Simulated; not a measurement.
Method: PBE, scalar-relativistic; no spin polarisation; PAW, 420 eV, 10×10×10 k-mesh, Gaussian smearing of 0.05 eV; PAW files: the program's generated set soft_2.

The calculation on XRu, where X is one element, gave:

* Space group: Pm-3m (No. 221)
* Conventional cell: a = 3.247 Å, b = 3.247 Å, c = 3.247 Å, α = 90.00°, β = 90.00°, γ = 90.00°
* Volume: 17.11 Å³/atom
* Band gap: zero (metallic)
* Density of states at the Fermi level: about 0.2 states/(eV·atom)
* Bader charges: X 1.45; Ru -1.45 e
* f electrons (orthogonalised atomic orbitals): X 14.00
* Formation energy from the elements (0 K, uncorrected): -0.77 eV/atom
* Bulk modulus (Birch–Murnaghan): 195 GPa
* Pressure derivative B0′: 4.2

Sites: X on 1a, Ru on 1b.

Task: Which element is X?
A. Hf
B. W
C. Yb
D. Lu

Result: A. X is Hf, so the compound is HfRu.

The start was a prototype's sites filled with these elements; the Crystallography Open Database holds the compound in this structure.

Scalar-relativistic only: spin–orbit splittings of the heavy atoms' levels are missing.

Run times: 8 of the runs behind this (PBE single point; inputs of 2 atoms) took 1.9 to 12 s of wall time each (median 2.2 s), on 2 threads of Arm Neoverse V1. The hosts were shared with other jobs. The program was a development build.
